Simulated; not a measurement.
Equation of state of silver, hcp

Computed with DFT, BLYP, plane waves (420 eV) with PAW, scalar-relativistic. The PAW files were generated under PBE, with cores re-solved for the functional.

The cell is scaled uniformly from the relaxed one, with fractional coordinates and shape fixed. Energies are extrapolated to zero smearing, pressures are those at the given smearing. Magnetic state: spin not included.

```json
{"V (Å³/atom)": "17.036", "E − E₀ (meV/atom)": "75.8", "P (GPa)": "12.39"}
{"V (Å³/atom)": "17.810", "E − E₀ (meV/atom)": "29.6", "P (GPa)": "7.03"}
{"V (Å³/atom)": "18.584", "E − E₀ (meV/atom)": "6.2", "P (GPa)": "2.94"}
{"V (Å³/atom)": "19.359", "E − E₀ (meV/atom)": "0.0", "P (GPa)": "-0.17"}
{"V (Å³/atom)": "20.133", "E − E₀ (meV/atom)": "7.0", "P (GPa)": "-2.53"}
{"V (Å³/atom)": "20.907", "E − E₀ (meV/atom)": "23.9", "P (GPa)": "-4.32"}
{"V (Å³/atom)": "21.682", "E − E₀ (meV/atom)": "48.4", "P (GPa)": "-5.67"}
```

Fit a third-order Birch-Murnaghan equation.

V₀ = 19.30 Å³/atom, B₀ = 69 GPa, B₀′ = 5.8.

Cost: 7 timed runs behind this (BLYP equation of state; inputs of 2 atoms) took 0.99 to 1.6 s of wall time each (median 1.1 s), on 2 threads (processor not recorded). The program was a development build.
